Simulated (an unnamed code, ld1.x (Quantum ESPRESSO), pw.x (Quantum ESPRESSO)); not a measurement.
What a changed setting does to a pw.x run (fcc Al)

Potential: norm-conserving RRKJ (Kleinman–Bylander form), ld1.x (Quantum ESPRESSO) 7.5, PBE; core [Ne], reference 3s2 3p1; waves: 3p (bound): rc 2.85 bohr; 3d channel at 0.05 Ry: rc 2.45 bohr; 3s (bound): rc 2.20 bohr; local part: the s channel; core correction: a·sin(br)/r model core, default radius (core density twice the valence density).

The reference run (k-mesh 14³, cutoffs 50/200 Ry, Fermi–Dirac 0.01 Ry, mixing_beta 0.4, conv_thr 1e-9, no spin) gives -1.18 GPa at 16.527 Å³/atom, where all-electron LAPW gives -0.17 GPa. This run, with its own iteration cap, changes tot_charge to -2, a wrong or extreme entry chosen on purpose.

```
&control
  calculation='scf', prefix='x', pseudo_dir='./', outdir='./tmp', tstress=.true., disk_io='none'
/
&system
  ibrav=0, nat=1, ntyp=1, ecutwfc=50, ecutrho=200, nbnd=8,
  occupations='smearing', smearing='fd', degauss=0.01, tot_charge=-2
/
&electrons
  conv_thr=1e-09, mixing_beta=0.4, electron_maxstep=70
/
ATOMIC_SPECIES
Al 1.0 Al.UPF
CELL_PARAMETERS angstrom
  0.00000000 2.02172157 2.02172157
  2.02172157 0.00000000 2.02172157
  2.02172157 2.02172157 0.00000000
ATOMIC_POSITIONS crystal
Al 0.0000 0.0000 0.0000
K_POINTS automatic
14 14 14 0 0 0
```

```bash
pw.x < Al.scf.in > Al.scf.out
```

Task: How does the run end?

Result: It converges in 6 iterations; the free energy moves by +18.76 eV/atom and the pressure by +227.27 GPa. The cell is charged against a uniform background, so energy and pressure depend on the zero of the potential and are not those of the crystal.

```
Message from routine setup:
     using ibrav=0 with symmetry is DISCOURAGED, use correct ibrav instead
     lattice parameter (alat)  =       5.4030  a.u.
     unit-cell volume          =     111.5297 (a.u.)^3
     number of electrons       =         5.00
     number of Kohn-Sham states=            8
     kinetic-energy cutoff     =      50.0000  Ry
     charge density cutoff     =     200.0000  Ry
     scf convergence threshold =      1.0E-09
     Exchange-correlation= PBE
     number of k points=   104  Fermi-Dirac smearing, width (Ry)=  0.0100
     iteration #  1     ecut=    50.00 Ry     beta= 0.40
     total energy              =      -4.09604739 Ry
     estimated scf accuracy    <       0.01473007 Ry
     iteration #  2     ecut=    50.00 Ry     beta= 0.40
     total energy              =      -4.09386829 Ry
     estimated scf accuracy    <       0.00400988 Ry
     iteration #  3     ecut=    50.00 Ry     beta= 0.40
     total energy              =      -4.09421147 Ry
     estimated scf accuracy    <       0.00001342 Ry
     iteration #  4     ecut=    50.00 Ry     beta= 0.40
     total energy              =      -4.09421689 Ry
     estimated scf accuracy    <       0.00000017 Ry
     iteration #  5     ecut=    50.00 Ry     beta= 0.40
     total energy              =      -4.09421691 Ry
     estimated scf accuracy    <       0.00000007 Ry
     iteration #  6     ecut=    50.00 Ry     beta= 0.40
     the Fermi energy is    10.8174 ev
!    total energy              =      -4.09421691 Ry
     estimated scf accuracy    <          1.1E-10 Ry
     smearing contrib. (-TS)   =      -0.00197995 Ry
     The total energy is F=E-TS. E is the sum of the following terms:
     one-electron contribution =       5.88026763 Ry
     hartree contribution      =       0.01785294 Ry
     xc contribution           =      -4.59004889 Ry
     ewald contribution        =      -5.40030864 Ry
     convergence has been achieved in   6 iterations
          total   stress  (Ry/bohr**3)                   (kbar)     P=     2260.85
     Message from routine punch:
     Nothing written, as per user request (disk_io='none')
```

The run took about 4.2 s on one core of a shared host (Intel(R) Xeon(R) Platinum 8488C, 192 threads, 1488 GiB, load 67).
